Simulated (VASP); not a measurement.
# PtS2: single point with PBE+D3(BJ)

PtS2, a slab with vacuum:

```
Pt S
1.0
     3.54123    0.00000    0.00000
    -1.77062    3.06680    0.00000
     0.00000    0.00000   22.46779
Pt S
2 4
Direct
  0.00000 0.00000 0.25556
  0.22222 0.77778 0.50899
  0.33333 0.66667 0.31084
  0.66667 0.33333 0.20029
  0.55556 0.44444 0.56427
  0.88889 0.11111 0.45371
```

The cell was built by a generator and needn't be a form met in nature.

The cell isn't the ideal one: upper layer slid by 5/9 of the long diagonal of the hexagonal surface cell, 3.21 Å above the lower.

| Item | Value |
| --- | --- |
| Program | VASP 6.6.1 |
| Task | single point |
| Functional | PBE |
| Dispersion | D3(BJ) |
| Potentials or basis | VASP PAW PBE potentials, release 64 (Pt, S) |
| Cutoff | 520 eV |
| k mesh | 9 × 9 × 1 |
| Occupations | gaussian, width 0.05 eV |
| Spin | no spin polarisation |

```yaml
Largest_force: 0.082 eV/Å
Band_gap_on_the_k_mesh: 1.35 eV, indirect (least direct gap 1.47 eV)
Dispersion_energy_per_atom: -0.322 eV
Ionisation_potential_of_the_upper_face: 6.02 eV
```

Forces on the atoms (eV/Å):
```
Pt  -0.011  0.006  0.081
Pt   0.011 -0.006 -0.081
S    0.005 -0.003 -0.020
S    0.001 -0.001  0.037
S   -0.001  0.001 -0.037
S   -0.005  0.003  0.020
```

Levels at points of the mesh, in eV from the valence-band top:
```
           k point  band 20  band 21  band 22  band 23  band 24  band 25
(0.00, 0.00, 0.00)    -0.55    -0.52    -0.45     2.85     2.90     2.94
```

Run time: 2.5 min on 1 thread of AMD EPYC 9R45 (Zen 5) (shared host), peak memory 0.39 GiB.

Caveat: spin-orbit coupling is left out, which moves the levels of the heavy elements.
